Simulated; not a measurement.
## Levels of theory for Al3InN4 (ordering on zincblende)

All numbers come from a plane-wave code. These are computed values for a non-magnetic cell that may be hypothetical; none is a measurement.

The cell is an ordered 8-atom cell of Al3InN4 on the zincblende lattice (R3m); cell and atoms were relaxed with r2SCAN. It is trigonal, R3m (No. 160); a = 3.191 Å, c = 31.683 Å in the conventional setting, 11.64 Å³ an atom. Around Al lie 4 N at 1.85–1.94 Å; around Al lie 4 N at 1.89–1.94 Å; around Al lie 4 N at 1.89–1.93 Å; around In lie 4 N at 2.07–2.18 Å; around N lie 4 Al at 1.89–1.94 Å; around N lie 3 Al at 1.93 Å and 1 In at 2.18 Å; around N lie 1 Al at 1.85 Å and 3 In at 2.07 Å.

```
Al In N
1.0
     1.59530    0.92105   10.56098
    -1.59530    0.92105   10.56098
     0.00000   -1.84209   10.56098
Al In N
3 1 4
Direct
  0.99578 0.99578 0.99578
  0.25036 0.25036 0.25036
  0.50474 0.50474 0.50474
  0.75093 0.75093 0.75093
  0.30991 0.30991 0.30991
  0.56433 0.56433 0.56433
  0.81964 0.81964 0.81964
  0.05432 0.05432 0.05432
```

Relaxed lattice by functional, symmetry kept:
```csv
functional,k mesh,a (Å),c (Å),volume (Å³/atom)
PBE,8×8×8,3.217,31.917,11.92
r2SCAN,8×8×8,3.191,31.683,11.64
```

On this one geometry the levels give:
```csv
level,k mesh,gap (eV),kind,edges,least direct gap (eV),rough cost
PBE,10×10×10,1.33,direct,Γ,1.33,25 core-seconds
PBE+SOC,10×10×10,1.33,direct,Γ,1.33,2.6 core-minutes
r2SCAN,10×10×10,1.72,direct,Γ,1.72,50 core-seconds
HSE06,6×6×6,2.46,direct,Γ,2.46,10 core-minutes
PBE0,6×6×6,3.17,direct,Γ,3.17,10 core-minutes
```
PBE: smearing of 0.02 eV; the others have fixed occupations.
Wave cutoffs: 420 eV, 500 eV (r2SCAN).
Costs come from shared machines and give only the order; PBE's includes the band path. The runs had 4 threads of Intel(R) Xeon(R) Platinum 8375C CPU @ 2.90GHz (Ice Lake) (shared host).

HSE06 gives a direct gap of 2.46 eV at Γ. Spin-orbit coupling changes the PBE gap by -0.004 eV, to 1.33 eV.

r2SCAN covers 35 % of the step from PBE to HSE06, while HSE06 needs about 11 times r2SCAN's rough cost (on a coarser mesh). Spin-orbit coupling moves the least or the direct gap by up to 0.01 eV, so it can be left out where a tenth of an eV counts. All these functionals give a gap of the same kind, direct.

Only the levels marked +SOC include spin-orbit coupling.
